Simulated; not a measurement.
Computed with DFT PBE, scalar-relativistic, plane waves, PAW. Settings: cutoff 420 eV, Γ-centred meshes spaced at most about 0.3 Å⁻¹, and about 0.25 Å⁻¹ or finer for metals (2π included), Gaussian smearing. No spin polarisation.

All energies are static (0 K, no zero-point motion).

Two relaxed structures of BaSb₃F:

1.

```xyz
5
Lattice="5.1582 0.0000 0.0000 0.0000 5.1582 0.0000 0.0000 0.0000 5.1582" Properties=species:S:1:pos:R:3 pbc="T T T"
Ba    0.0000    0.0000    0.0000
Sb    0.0000    2.5791    2.5791
Sb    2.5791    0.0000    2.5791
Sb    2.5791    2.5791    0.0000
F     2.5791    2.5791    2.5791
```

2.

```xyz
5
Lattice="4.5418 0.0000 0.0000 0.0000 4.5418 0.0000 0.0000 0.0000 8.1136" Properties=species:S:1:pos:R:3 pbc="T T T"
Ba    0.0000    0.0000    6.0328
Sb    2.2709    0.0000    3.2564
Sb    0.0000    2.2709    3.2564
Sb    2.2709    2.2709    1.3493
F     2.2709    2.2709    6.2956
```

**Question.** Which would you expect to be lower, and how large is the difference?

**Answer.** Cell 2 is lower, by 221 meV/atom. Cell 1 has the antiperovskite type, space group Pm-3m (No. 221), 27.4 Å³/atom and no gap on its mesh; cell 2 has space group P4mm (No. 99), 33.5 Å³/atom and no gap. The shortest distance is 2.58 Å (Sb–F) in cell 1 and 2.97 Å (Sb–Sb) in cell 2. Cell 2 holds Sb–Sb nets (shortest 2.97 Å); in cell 1 the shortest Sb–Sb distance is 3.65 Å. The lower one is the more open, so pressure narrows the difference. In cell 1, Ba is surrounded by 12 Sb at 3.65 Å; Sb has 2 F at 2.58 Å, 4 Ba at 3.65 Å and 8 Sb at 3.65 Å; F has 6 Sb at 2.58 Å. In cell 2, around Ba lie 4 F at 3.22 Å and 4 Sb at 3.59 Å; around Sb on a site of symmetry 2mm lie 2 Sb at 2.97 Å, 4 Sb at 3.21 Å, 2 Ba at 3.59 Å and 2 F at 3.79 Å; around F lie 1 Sb at 3.17 Å, 4 Ba at 3.22 Å and 4 Sb at 3.79 Å; 1 more site not described. Both come from invented guesses. The lowest form computed isn't among them: it has space group I4mm (No. 107), 30.5 Å³/atom and lies 14 meV/atom below the best shown.

These runs have no spin–orbit coupling, which can matter for Sb. Cells relaxed within their symmetry can be saddle points. Some types were kept out of the candidates beforehand, so the set may lack a known form.
